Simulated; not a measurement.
A relaxed cell of In2Se3 is given with its symmetry left out. The cell was found from a structure generator's guess, not taken from experiment.

All numbers below come from DFT PBE, scalar-relativistic, plane waves, PAW. Cutoff 420 eV, Γ-centred mesh, Gaussian smearing, no spin polarisation.

```xyz
5
Lattice="2.7713 -5.4960 0.0000 2.7713 5.4960 0.0000 0.0000 0.0000 6.0180" Properties=species:S:1:pos:R:3 pbc="T T T"
In    0.0000    0.0000    0.0000
In    0.0000    0.0000    3.0090
Se    2.7713    0.0000    3.0090
Se    2.7713    2.7433    3.0090
Se    2.7713   -2.7433    3.0090
```

Energies over the elements count from the elements' standard structures at the same level, with no fitted energy shifts.

(1) Find its symmetry and describe it.

(2) What is its formation energy per atom?

(3) Is it a metal?

Results:

(1) Cmmm (No. 65). Conventional cell: a = 5.543 Å, b = 10.992 Å, c = 6.018 Å. In on its first site is surrounded by 2 In at 3.01 Å; In on its second site has 4 Se at 2.75–2.77 Å and 2 In at 3.01 Å; Se on a site of symmetry mmm has 2 Se at 2.74 Å and 2 In at 2.77 Å; Se on a site of symmetry m2m is surrounded by 3 Se at 2.74–2.77 Å and 1 In at 2.75 Å.

(2) +0.08 eV/atom. A positive value: parting into the elements would lower its energy.

(3) Yes, bands cross the Fermi level on the 8×8×6 mesh.

The last run used an 8×8×6 mesh (in the run's order of axes) for its 5-atom cell and Gaussian smearing of 0.10 eV. The cell is a metal run without spin; a magnetic state may lie lower. The reference form of Se is held partly by dispersion forces, which this level lacks. A structure relaxed within its symmetry needn't be a true minimum.

Wall-clock times with 5 atoms in the input, where recorded: PBE single point, 5 s; PBE cell relaxation (2 runs), 92 s to 2 min each. They ran on one thread of AMD EPYC 7R13 (Zen 3). Launch command: `dft run input.yaml --threads 1 --pin off --max-ram 2560MiB --backend cpu --events-out ev --progress --plain --runs-dir out`. Each time covers all that its run computed. The hosts were shared with other jobs. The program was a development build.
